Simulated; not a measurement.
**Single run: CsPt3Se2**

The command:

```bash
dft run input.yaml --threads 1 --pin off --max-ram 2560MiB --backend cpu --events-out ev --progress --plain --runs-dir out
```

input.yaml:

```yaml
crystal:
  lattice:
    - [6.07923106, 0.00025629, 0.00142295]
    - [-3.03939387, 5.26518765, -0.00107859]
    - [0.00116765, -0.00034733, 4.98673535]
  atoms:
    - { symbol: Se, position: [0.658625, 0.330651, 0.327451] }
    - { symbol: Se, position: [0.352627, 0.679165, 0.714206] }
    - { symbol: Pt, position: [0.494653, 0.987134, 0.994585] }
    - { symbol: Pt, position: [0.97836, 0.489737, 0.988642] }
    - { symbol: Pt, position: [0.478046, 0.484611, 0.997625] }
    - { symbol: Cs, position: [0.965686, 0.98213, 0.513675] }
kpoints:
  mp_grid: { grid: [4, 4, 4], shift: [0.0, 0.0, 0.5] }
magnetization:
  spin_polarized: false
scf:
  occupations: { method: fermi_dirac, width: 0.025 }
hamiltonian:
  pseudopotentials: { kind: paw }
  xc: pbe
basis:
  ecutwfc: 420
output:
  forces: true
  stress: true
  eigenvalues: true
```

Origin of the cell: a known structure type with other elements, at an estimated volume, so it need not be a known compound.

Output (shortened):

```
Pseudopotentials: kind: paw
Pseudopotential: Se, paw, valence charge 16, recommended cutoff 420 eV (normal), Se.paw
Pseudopotential: Pt, paw, valence charge 18, recommended cutoff 420 eV (normal), Pt.paw
Pseudopotential: Cs, paw, valence charge 9, recommended cutoff 420 eV (normal), Cs.paw
Functional definition: PBE
  exchange = pbe_x(kappa = kappa, mu = beta*pi^2/3)
  correlation = pbe_c(beta = beta)
Crystal: 6 atoms, lattice volume = 159.621 Å³
Basis set: ecut = 420 eV, 3143 PW (Γ), exchange–correlation on 90×90×72 points (8 copies of the dense FFT grid, shifted against one another)
Bands: 57, of which v1, the nominal top of the filled ones, is band 48 counted from 1 (47 counted from 0)
Symmetry: 1 space group operations
Space group: P1 (ITA 1), of the structure as read, at distance tolerance 5.4e-5 Å
[… 7 lines left out …]
Initial density: superposition of atomic densities (neutral atoms: chi_scale 0, normalization atom), corrected by the library's trained network
Functional: x = pbe(κ = 0.804, μ = 0.219515), c = pbe(β = 0.066725)
SCF iter   1: F=—  HF=-54178.312549 eV  Δρ=5.43e-3  dr2=2.66e-2  defer=4
SCF iter   2: F=—  HF=-54178.310451 eV  Δρ=2.40e-3  dr2=6.17e-3  defer=68
SCF iter   3: F=—  HF=-54178.308705 eV  Δρ=5.08e-4  dr2=8.50e-4  defer=68
SCF iter   4: F=—  HF=-54178.308597 eV  Δρ=2.80e-4  dr2=2.63e-4  defer=68
SCF iter   5: F=—  HF=-54178.308556 eV  Δρ=1.28e-4  dr2=4.45e-5  defer=68
SCF iter   6: F=—  HF=-54178.308693 eV  Δρ=5.06e-5  dr2=6.89e-6  defer=68
SCF iter   7: F=—  HF=-54178.308692 eV  Δρ=1.89e-5  dr2=8.34e-7  defer=68
SCF iter   8: F=—  HF=-54178.308692 eV  Δρ=8.40e-6  dr2=2.15e-7  defer=68
SCF iter   9: F=-54178.308692 eV  HF=-54178.308692 eV  Δρ=3.66e-6  dr2=4.51e-8
SCF 1 converged in 9 iterations: F = -54178.308692 eV  dr2 = 4.51e-8
SCF converged after 9 iterations
Free energy (F): -54178.308692 eV
Harris-Foulkes:  -54178.308692 eV  (|F-HF|=3.77e-8)
Internal energy: -54178.296011 eV  (E = F + TS)
E sigma→0 (E₀):  -54178.302352 eV
Entropy (-TS):   -0.012681 eV (-2.113 meV/atom)
Fermi energy:    10.018899 eV
--- Per-component energies (eV) ---
  E_band       = -1783.052471
  E_kinetic    = 2300.461112
  E_local      = -14590.611176  (includes V_loc(G=0)·N_el)
  E_nonlocal   = -555.769421
  E_hartree    = 6374.447500
  E_xc         = -1168.249729
  E_vxc        = -1231.164717  (∫ρ·V_xc dr)
  E_paw        = -37255.260091  (= ΣΔE_a)
  E_vpaw       = -454.862486  (= ΣTr[D̂ρ^β])
  E_aug_tail   = -0.000562  (compensation charges beyond the density's cutoff)
  E_ewald      = -9283.313645
  E_smearing   = -0.012681  (= −TS)
  Σ components = -54178.308692   (vs F -54178.308692, Δ=0.00e0)
--- Forces (eV/Å), atoms counted from 1 ---
  atom   1  Se    -0.108628    -0.246591     0.850150
  atom   2  Se    -1.887555    -2.299032    -5.101801
  atom   3  Pt    -0.322777     3.813743     2.895188
  atom   4  Pt     0.015297    -0.184355    -0.122466
  atom   5  Pt     1.900293    -1.317882     1.628388
  atom   6  Cs     0.403352     0.234125    -0.149462
  max |Σ_I F_I| component: 1.77e-5 eV/Å
--- Stress (GPa, compression-positive) ---
        0.954791      -1.883575       1.920968
       -1.883574       5.114563       2.480107
        1.920969       2.480111      10.577808
  P = ⅓ Tr σ = 5.5491 GPa (55.491 kbar)
```

Caveats: no moments, though an odd count or open d shells may carry them; no spin-orbit coupling, though heavy elements are present; the given cell is far from equilibrium, with atoms too close or a volume far off; the k mesh is coarse if the cell is a metal.

It ran for 18 s of wall time on 1 CPU thread(s) of a shared host, from the program's own first density.
